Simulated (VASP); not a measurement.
## From VASP inputs to the unnamed code: CuCl (strained zincblende)

INCAR

```
SIGMA = 0.01
NELM = 120
ALGO = Normal
LASPH = .TRUE.
ENCUT = 520
PREC = Accurate
IBRION = -1
ISMEAR = 0
METAGGA = R2SCAN
NBANDS = 16
LREAL = .FALSE.
NSW = 0
EDIFF = 1E-7
LCHARG = .FALSE.
LWAVE = .FALSE.
ISIF = 2
```

KPOINTS

```
KPOINTS created by Atomic Simulation Environment
0
Gamma
8 8 8
0 0 0
```

KPOINTS_OPT

```
special points
6
Reciprocal
0.0000000000 0.0000000000 0.0000000000 1
-0.5000000000 -0.5000000000 0.0000000000 1
-0.3750000000 -0.3750000000 0.2500000000 1
-0.3750000000 0.0000000000 0.3750000000 1
0.0000000000 0.0000000000 0.5000000000 1
-0.5000000000 -0.2500000000 0.2500000000 1
```

POSCAR

```
Cu Cl
 1.0000000000000000
    -0.0464317738000000    2.6323244096999998    2.6323244096999998
     2.6323244096999998   -0.0464317738000000    2.6323244096999998
     2.6323244096999998    2.6323244096999998   -0.0464317738000000
 Cu  Cl
   1   1
Cartesian
 -0.0162950299311520 -0.0162950299311520 -0.0162950299311520
  1.3208492913311520  1.3208492913311520  1.3208492913311518
```

VASP ran with the recommended PBE PAW datasets (18 valence electrons in the cell).

Q: Write an unnamed-code input for this cell and level of theory.

A: 

```yaml
crystal:
  lattice:
    - [-0.0464317738, 2.6323244097, 2.6323244097]
    - [2.6323244097, -0.0464317738, 2.6323244097]
    - [2.6323244097, 2.6323244097, -0.0464317738]
  atoms:
    - { symbol: Cu, position: [-0.0031227198, -0.0031227198, -0.0031227198] }
    - { symbol: Cl, position: [0.2531227198, 0.2531227198, 0.2531227198] }
kpoints:
  mp_grid: { grid: [8, 8, 8] }
  band_path:
    path:
      - [0.0, 0.0, 0.0]
      - [-0.5, -0.5, 0.0]
      - [-0.375, -0.375, 0.25]
      - [-0.375, 0.0, 0.375]
      - [0.0, 0.0, 0.5]
      - [-0.5, -0.25, 0.25]
    npoints: 1
hamiltonian:
  xc: r2scan
scf:
  occupations: { method: fixed }
  n_extra_bands: 4
output:
  forces: true
  stress: true
  eigenvalues: true
  write_density: true
  write_potential: true
  elf: true
  volumetric_format: npy
```

Other inputs would serve too.

|  | VASP | unnamed code |
| --- | --- | --- |
| gap between bands v and c | 0.99 eV | 1.01 eV |
| least direct gap | 0.99 eV | 1.01 eV |
| pressure | 1.6 GPa | 1.5 GPa |

Each program uses its own PAW datasets. VASP's cell holds 18 valence electrons and the unnamed code's 26. The unnamed code's stress includes a Pulay correction; VASP's doesn't.

Run time: the r2SCAN single point behind this (2 atoms in its input) took 2.7 min of wall time on one MPI rank of Intel Xeon Platinum 8488C. Command: `mpirun -np 1 vasp_std`. The host was shared with other jobs, which can slow a run.
